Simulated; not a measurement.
Level of theory: DFT PBE, scalar-relativistic, plane waves, PAW. Cutoff 420 eV, Γ-centred meshes of about 0.25 Å⁻¹ or finer for metals and 0.3 Å⁻¹ for insulators (2π included), Gaussian smearing. Collinear spin where magnetic atoms keep a moment.

Temperature and zero-point effects are left out.

Two relaxed structures of SrAlO4:

A. (ferromagnetic moments up to 0.2 μB) Space group P2/m (No. 10), monoclinic, a = 4.632 Å, b = 3.151 Å, c = 4.937 Å, β = 93.1°. Sr has 8 O at 2.51–2.73 Å; around Al lie 6 O at 1.92–1.97 Å; around O on its first site lie 1 O at 1.42 Å, 1 Al at 1.92 Å and 2 Sr at 2.51 Å; O on its second site is surrounded by 2 Al at 1.97 Å, 1 O at 2.36 Å, 2 Sr at 2.59–2.73 Å, 3 O at 2.62–2.67 Å and 2 O at 2.83 Å.

B. (ferromagnetic moments up to 0.4 μB) Space group P2/c (No. 13), monoclinic, a = 4.639 Å, b = 6.167 Å, c = 6.010 Å, β = 92.0°. Sr is surrounded by 4 O at 2.45–2.56 Å and 4 O at 2.78–2.91 Å; around Al lie 4 O at 1.74–1.82 Å; O on its first site is surrounded by 1 Al at 1.74 Å, 1 O at 2.44 Å and 2 Sr at 2.45–2.56 Å; around O on its second site lie 1 O at 1.51 Å, 1 Al at 1.82 Å, 1 Al at 2.57 Å, 2 Sr at 2.78–2.91 Å, 3 O at 2.89–2.90 Å and 1 O at 3.00 Å.

Task: Which form is favoured at zero pressure, and by what margin per atom?

Result: B is lower, by 67 meV/atom. A has space group P2/m (No. 10), 12.0 Å³/atom and no gap on its mesh; B has space group P2/c (No. 13), 14.3 Å³/atom and a gap of 0.52 eV. Counting O atoms around Al and Sr (those within 1.25 times the shortest such distance or 1.15 times the sum of covalent radii), A has Sr 8, Al 6 and B has Sr 8, Al 4. A and B both hold O–O pairs. The lower one is the more open, so pressure narrows the difference. Both come from trial cells of a structure search.

Kohn–Sham gaps at this level usually fall short of measured ones. The magnetic state reached may not be the lowest. With atoms moved at random, B came back. A had no clear such test and can be a saddle point. Some types were kept out of the candidates beforehand, so the set may lack a known form.

Cost: of two of the runs behind this (PBE cell relaxation; inputs of 6 to 12 atoms), the shorter took 6 min of wall time and the longer 8.2 min, on one thread of Intel Xeon Platinum 8259CL (Skylake/Cascade Lake). Launch command: `dft run input.yaml --threads 1 --pin off --max-ram 2560MiB --backend cpu --events-out ev --progress --plain --runs-dir out`. The hosts were shared with other jobs. The program was a development build.
